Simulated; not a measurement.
SrTe (CsCl type), relaxed with r2SCAN. It is cubic, Pm-3m (No. 221); conventional cell a = 4.079 Å, 33.93 Å³ an atom. Around Sr lie 8 Te at 3.53 Å; around Te lie 8 Sr at 3.53 Å.

The axes x, y and z are those of this cell:
```
Sr Te
1.0
     4.07897    0.00000    0.00000
     0.00000    4.07897    0.00000
     0.00000    0.00000    4.07897
Sr Te
1 1
Direct
  0.00000 0.00000 0.00000
  0.50000 0.50000 0.50000
```

Unstrained: PBE gives a direct gap of 0.472 eV at M. With r2SCAN the gap is 0.908 eV and direct, at M. HSE06 gives a direct gap of 1.082 eV at M. Meshes: PBE 6×6×6, r2SCAN 6×6×6, HSE06 4×4×4. Strains are changes of length per length, and xy shears are angles. After each strain the atoms were relaxed again with r2SCAN in this cell and within any symmetry left, so distortions that break it or need a larger cell weren't tested; points keep the names that they have in the unstrained zone. The cell comes from a prototype generator: it can be a known phase or a hypothetical one. Spin polarisation is off.

Problem. Estimate what epitaxial -0.59 % in the xy plane, free normal strain +0.04 % does to the gap.

Solution. PBE: the gap goes from 0.472 to 0.426 eV (-0.047 eV). r2SCAN: the gap goes from 0.908 to 0.860 eV (-0.048 eV). HSE06: the gap goes from 1.082 to 1.036 eV (-0.046 eV). The r2SCAN energy rises by 0.8 meV an atom.

Problem. Apply xy shear, engineering strain (angle) +4.23 %. How far does the gap move, against the unstrained cell?

Solution. PBE: the gap goes from 0.472 to 0.479 eV (+0.006 eV); the edges move from M to M → M [(0, 1/2, 1/2)]; least and direct gap lie within 0.04 eV, so its kind isn't settled. r2SCAN: the gap goes from 0.908 to 0.914 eV (+0.006 eV); the edges move from M to M → M [(0, 1/2, 1/2)]; least and direct gap lie within 0.04 eV, so its kind isn't settled. HSE06: the gap goes from 1.082 to 1.089 eV (+0.007 eV); the edges move from M to M → M [(0, 1/2, 1/2)]; least and direct gap lie within 0.04 eV, so its kind isn't settled. The r2SCAN energy rises by 0.7 meV an atom.

Spin-orbit coupling is left out, which matters wherever the heavy atoms make up the band edges.

The meshes of the hybrids are coarse, so their gaps aren't converged to the digits shown.

Cost: 12 timed runs behind this (inputs of 2 atoms) needed 1.9 to 98 s of wall time each (median 6.8 s), on 2 to 4 threads of Arm Neoverse V1 (where recorded). For example: PBE band structure, 1.9 s on 2 threads; PBE relaxation, 4.2 s on 2 threads; PBE single point (2 runs), 4.4 to 4.5 s each on 4 threads; r2SCAN relaxation, 5.1 s on 2 threads; r2SCAN single point (3 runs), 2.5 to 9.1 s each on 2 to 4 threads; HSE06 single point (3 runs), 27 to 98 s each on 2 to 4 threads. Each time covers all that its run computed. Some hosts were shared, so the times are rough. The program was a development build.
